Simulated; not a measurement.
Two free-standing sheets computed with a PAW code: MgBr2 (1T monolayer, relaxed with r2SCAN, a = 3.851 Å); TiTe2 (2H monolayer, relaxed with r2SCAN, a = 3.767 Å). Levels count from the vacuum; they are Kohn-Sham or hybrid levels of free sheets, without interface dipoles, strain from stacking or quasiparticle shifts. Simulated, non-magnetic, generated structures, which need not be known phases.

```
    level  MgBr2 valence top (eV)  MgBr2 conduction bottom (eV)  TiTe2 valence top (eV)  TiTe2 conduction bottom (eV)
      PBE                   -7.39                         -2.53                   -5.40                         -5.15
   r2SCAN                   -7.78                         -2.02                   -5.70                         -5.14
    HSE06                   -8.22                         -2.15                   -5.97                         -4.90
HSE06+SOC                   -8.02                         -2.14                   -5.79                         -4.88
     PBE0                   -8.59                         -1.81                   -6.31                         -4.57
```

Q: Work out the band offsets of the pair with HSE06+SOC.

A: Valence offset: -5.79 − (-8.02) = 2.23 eV, with TiTe2 on top. Conduction offset: |-2.14 − (-4.88)| = 2.74 eV, with TiTe2 lower.

Q: Which type of alignment is that, and where do carriers collect?

A: Type I: both edges of TiTe2 lie inside the gap of MgBr2, so electrons and holes collect in TiTe2. All levels in the table give this type.

Q: What is the lattice mismatch?

A: (3.767 − 3.851)/3.851 = -2.2 %, so a stack forms a moiré pattern or strains both layers.

Q: Do the edges of MgBr2 straddle the water redox levels at pH 0, −4.44 and −5.67 eV?

A: The conduction bottom, -2.14 eV, lies 2.30 eV above H⁺/H₂, and the valence top, -8.02 eV, 2.35 eV below O₂/H₂O: yes, before overpotentials and solvation.

Only the levels marked +SOC include spin-orbit coupling.

Where an edge lies off the special points, it is a point of the mesh or the k point where a search put PBE's edge or least direct gap, reused for the other functionals, whose own edges may lie a little apart; PBE's own value is read along its path and can be a few hundredths of an eV high.

The meshes of the hybrids are coarse, so their gaps aren't converged to the digits shown.

For some runs the program warns that the potential is rough where the density is thin, which bears on empty states near the vacuum.

Cost: 14 timed runs behind this (inputs of 3 atoms) took 5.6 s to 1.9 min of wall time each (median 28 s), on 2 threads of AMD EPYC 7R13 (Zen 3), plus one NVIDIA H100 GPU for 10 of the runs. Among them: PBE band structure (2 runs), 5.6 to 13 s each on 2 threads; r2SCAN single point (2 runs), 10 to 20 s each on 2 threads; PBE relaxation (2 runs), 7.6 to 34 s each on one NVIDIA H100 GPU, with 2 threads; r2SCAN relaxation (2 runs), 11 to 38 s each on one NVIDIA H100 GPU, with 2 threads; PBE0 single point (2 runs), 27 to 58 s each on one NVIDIA H100 GPU, with 2 threads; HSE06 single point (2 runs), 30 to 66 s each on one NVIDIA H100 GPU, with 2 threads. Each time covers all that its run computed. The hosts were shared, so the times are rough. The program was a development build.
